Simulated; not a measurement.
input.yaml

```yaml
crystal:
  lattice:
    - [0.0, 2.6096620394, 2.6096620394]
    - [2.6096620394, 0.0, 2.6096620394]
    - [2.6096620394, 2.6096620394, 0.0]
  atoms:
    - { symbol: Yb, position: [0.0, 0.0, 0.0] }
hamiltonian:
  xc: r2scan
  pseudopotentials:
    kind: paw
    paw:
      Yb: "pseudopotentials/Yb.paw"
basis:
  ecutwfc: 500
  fft_grid_basis: typed
kpoints:
  mp_grid: { grid: [10, 10, 10], shift: [0, 0, 0] }
magnetization:
  spin_polarized: false
scf:
  occupations: { method: methfessel_paxton, width: 0.2 }
  lower_state_search: "off"
output:
  stress: true
  write_density: true
  write_potential: true
  elf: true
  volumetric_format: npy
```

Terminal output

```
Engine: dft, aarch64-unknown-linux-gnu
Pseudopotentials: kind: paw
Pseudopotential: Yb, paw, valence charge 24, recommended cutoff 500 eV (meta_gga) 
Functional definition: r2SCAN
  parameter k0 = 0.174
  parameter k1 = 0.065
  parameter a1 = 4.9479
  exchange = r2scan_x(k0 = k0, k1 = k1, a1 = a1)
  correlation = r2scan_c
Crystal: 1 atoms, lattice volume = 35.545 Å³
Basis set: ecut = 500 eV, 893 PW (Γ), exchange–correlation on 108×108×108 points (64 copies of the dense FFT grid, shifted against one another)
Bands: 16, of which v1, the nominal top of the filled ones, is band 12 counted from 1 (11 counted from 0)
Symmetry: 48 space group operations
Space group: Fm-3m (ITA 225), of the structure as read, at distance tolerance 3.3e-5 Å
k-points: 47 of 1000
Non-local potential: Yb, projectors of the file, l = 0: 3, l = 1: 2, l = 2: 2, l = 3: 3
PAW form: soft (Blöchl's): semilocal exchange-correlation on the pseudo side does not see the compensation charge
PAW frozen core: Yb, regenerated for the run's functional (the file was generated under x = pbe(κ = 0.804, μ = 0.2195149727645171), c = pbe(β = 0.06672455060314922))
PAW one-centre angular grid: Yb, 2702 points (default); XC on 160 Gauss nodes
Initial density: superposition of atomic densities (chi_scale 0.1, normalization cell)
Initial wavefunctions: pseudopotential atomic-orbital guess
Functional: x = r2scan, c = r2scan; τ floored in thin density (d = 2e-4 eV/Å³)
SCF iter   1: F=—  HF=-13805.945504 eV  |F-HF|=—  |Δ(HF+E_count)|=         —  Δρ=5.21e-2  dr2=7.74e-1  dr2_τ=1.43e-3  ethr=3.10e-3  ⟨swp⟩=4.5  Hψ=3640  notcnv=0
SCF iter   2: F=—  HF=-13810.474542 eV  |F-HF|=—  |Δ(HF+E_count)|=    4.53e0  S|Δr|=    0.00e0  Δρ=5.33e-1  dr2=8.26e1  dr2_τ=7.93e-2  ethr=3.10e-3  ⟨swp⟩=5.3  Hψ=2347  notcnv=0  defer=39  recentre
SCF iter   3: F=—  HF=-13805.930744 eV  |F-HF|=—  |Δ(HF+E_count)|=    4.54e0  S|Δr|=    0.00e0  Δρ=4.36e-2  dr2=5.48e-1  dr2_τ=3.64e-3  ethr=3.10e-3  ⟨swp⟩=3.8  Hψ=2375  notcnv=0
SCF iter   4: F=—  HF=-13805.867903 eV  |F-HF|=—  |Δ(HF+E_count)|=   6.28e-2  S|Δr|=    0.00e0  Δρ=3.31e-2  dr2=3.17e-1  dr2_τ=8.91e-4  ethr=2.28e-3  ⟨swp⟩=1.3  Hψ=1148  notcnv=0
SCF iter   5: F=—  HF=-13805.774527 eV  |F-HF|=—  |Δ(HF+E_count)|=   9.34e-2  S|Δr|=    0.00e0  Δρ=1.25e-2  dr2=4.57e-2  dr2_τ=2.79e-4  ethr=1.32e-3  ⟨swp⟩=2.9  Hψ=1562  notcnv=0
SCF iter   6: F=—  HF=-13805.817966 eV  |F-HF|=—  |Δ(HF+E_count)|=   4.34e-2  S|Δr|=    0.00e0  Δρ=4.15e-2  dr2=5.14e-1  dr2_τ=4.08e-4  ethr=1.90e-4  ⟨swp⟩=2.1  Hψ=1339  notcnv=0  recentre
SCF iter   7: F=—  HF=-13805.788714 eV  |F-HF|=—  |Δ(HF+E_count)|=   2.93e-2  S|Δr|=    0.00e0  Δρ=1.97e-2  dr2=1.17e-1  dr2_τ=3.94e-4  ethr=1.90e-4  ⟨swp⟩=2.0  Hψ=1519  notcnv=0
SCF iter   8: F=—  HF=-13805.800186 eV  |F-HF|=—  |Δ(HF+E_count)|=   1.15e-2  S|Δr|=    0.00e0  Δρ=2.24e-2  dr2=1.49e-1  dr2_τ=6.42e-4  ethr=1.90e-4  ⟨swp⟩=1.0  Hψ=752  notcnv=0
SCF iter   9: F=—  HF=-13805.792304 eV  |F-HF|=—  |Δ(HF+E_count)|=   7.88e-3  S|Δr|=    0.00e0  Δρ=6.72e-3  dr2=1.28e-2  dr2_τ=3.33e-5  ethr=1.90e-4  ⟨swp⟩=1.0  Hψ=776  notcnv=0
SCF iter  10: F=—  HF=-13805.789511 eV  |F-HF|=—  |Δ(HF+E_count)|=   2.79e-3  S|Δr|=    0.00e0  Δρ=3.06e-3  dr2=1.93e-3  dr2_τ=1.91e-5  ethr=5.34e-5  ⟨swp⟩=1.2  Hψ=1144  notcnv=0
SCF iter  11: F=—  HF=-13805.794882 eV  |F-HF|=—  |Δ(HF+E_count)|=   5.37e-3  S|Δr|=    0.00e0  Δρ=1.31e-2  dr2=5.16e-2  dr2_τ=1.84e-5  ethr=8.03e-6  ⟨swp⟩=2.0  Hψ=1099  notcnv=0  recentre
SCF iter  12: F=—  HF=-13805.793698 eV  |F-HF|=—  |Δ(HF+E_count)|=   1.18e-3  S|Δr|=    0.00e0  Δρ=1.00e-2  dr2=3.02e-2  dr2_τ=2.96e-5  ethr=8.03e-6  ⟨swp⟩=1.0  Hψ=792  notcnv=0
SCF iter  13: F=—  HF=-13805.792196 eV  |F-HF|=—  |Δ(HF+E_count)|=   1.50e-3  S|Δr|=    0.00e0  Δρ=3.68e-3  dr2=4.05e-3  dr2_τ=2.72e-5  ethr=8.03e-6  ⟨swp⟩=2.0  Hψ=1243  notcnv=0
SCF iter  14: F=—  HF=-13805.792029 eV  |F-HF|=—  |Δ(HF+E_count)|=   1.67e-4  S|Δr|=    0.00e0  Δρ=8.80e-4  dr2=2.38e-4  dr2_τ=1.21e-6  ethr=8.03e-6  ⟨swp⟩=1.0  Hψ=752  notcnv=0
SCF iter  15: F=—  HF=-13805.792023 eV  |F-HF|=—  |Δ(HF+E_count)|=   5.74e-6  S|Δr|=    0.00e0  Δρ=1.36e-4  dr2=5.28e-6  dr2_τ=1.13e-8  ethr=9.90e-7  ⟨swp⟩=1.0  Hψ=752  notcnv=0
SCF iter  16: F=—  HF=-13805.792025 eV  |F-HF|=—  |Δ(HF+E_count)|=   1.69e-6  S|Δr|=    0.00e0  Δρ=3.29e-5  dr2=3.23e-7  dr2_τ=8.37e-9  ethr=2.20e-8  ⟨swp⟩=2.0  Hψ=1101  notcnv=0
SCF iter  17: F=-13805.792025 eV  HF=-13805.792025 eV  |F-HF|=2.29e-8  |Δ(HF+E_count)|=   1.01e-8  S|Δr|=    0.00e0  Δρ=4.49e-6  dr2=6.85e-9  dr2_τ=4.74e-10  ethr=4.17e-10  ⟨swp⟩=7.1  Hψ=5563  notcnv=0
SCF 1 converged in 17 iterations: F = -13805.792025 eV  dr2 = 6.85e-9
SCF converged after 17 iterations
Stability not checked: this state was not tested for a lower state beside it, because cold or Methfessel-Paxton smearing, or corrected tetrahedra, fill the levels in a way that the test cannot read (fill_not_monotonic; see scf.lower_state_search)
Free energy (F): -13805.792025 eV
Harris-Foulkes:  -13805.792025 eV  (|F-HF|=2.29e-8)
Internal energy: -13805.894817 eV  (E = F + TS)
E sigma→0 (E₀):  -13805.817723 eV
Entropy (-TS):   0.102792 eV (102.792 meV/atom)
Fermi energy:    10.671380 eV
Step filling:    the computed levels leave a gap of 0.0229 eV = 0.1 smearing widths at the electron count; against every level under it full and every level over it empty, smearing changes F+E_penalty+E_count by +38.958 meV and its σ→0 estimate by +13.261 meV
--- Per-component energies (eV) ---
  E_band       = -6.396025
  E_kinetic    = 354.233037
  E_local      = -6268.912289  (includes V_loc(G=0)·N_el)
  E_nonlocal   = 546.349965
  E_hartree    = 2728.557799
  E_xc         = -159.737800
  E_vxc        = -227.810040  (∫ρ·V_xc dr)
  E_paw        = -7364.258830  (= ΣΔE_a)
  E_vpaw       = 118.485649  (= ΣTr[D̂ρ^β])
  E_aug_tail   = 0.000002  (compensation charges beyond the density's cutoff)
  E_vtau       = 14.150589  (kinetic-family band-sum trace: ∫τ·v_τ [+ j·A + Jᵃ·Aᵃ] dr)
  E_ewald      = -3642.975907
  E_core_change = 0.849206  (= ΣΔE_core)
  E_smearing   = 0.102792  (= −TS)
  E_closure    = 0.000000  (closes the sum)
  Σ components = -13805.792025   (vs F -13805.792025, Δ=0.00e0)
--- Stress (GPa, compression-positive) ---
       -0.582362       0.000000      -0.000000
        0.000000      -0.582362       0.000000
       -0.000000       0.000000      -0.582362
  P = ⅓ Tr σ = -0.5824 GPa (-5.824 kbar)
--- Band table (eV; the first three rows and the last of 47) ---
  k-point 0: bands = ["-42.4379", "-14.0294", "-14.0294", "-14.0294", "5.3274", "10.4061", "10.4349", "10.4349", "10.4349", "10.4469", "10.4469", "10.4469", "13.9652", "13.9652", "13.9652", "16.1994"]
  k-point 1: bands = ["-42.4361", "-14.0651", "-14.0340", "-14.0340", "5.5710", "10.4081", "10.4220", "10.4220", "10.4352", "10.4424", "10.4530", "10.4530", "13.6174", "14.0828", "14.0828", "16.0491"]
  k-point 2: bands = ["-42.4315", "-14.1573", "-14.0459", "-14.0459", "6.2622", "10.3918", "10.3918", "10.4126", "10.4331", "10.4361", "10.4706", "10.4706", "12.8626", "14.2385", "14.2385", "15.9491"]
  k-point 46: bands = ["-42.4131", "-14.2955", "-14.2311", "-14.1620", "10.2098", "10.3264", "10.3386", "10.3398", "10.4539", "10.4732", "10.5704", "10.6933", "11.3805", "11.8441", "14.2985", "18.2638"]
```

Launched by

```sh
dft run input.yaml --threads 2 --pin off --max-ram 5120MiB --backend cpu --events-out ev --progress --plain --runs-dir out
```

On 2 threads of Arm Neoverse V2 (shared host) this took about 3.4 s of wall time and 6.4 s of CPU time, with 0.37 GiB at the peak.
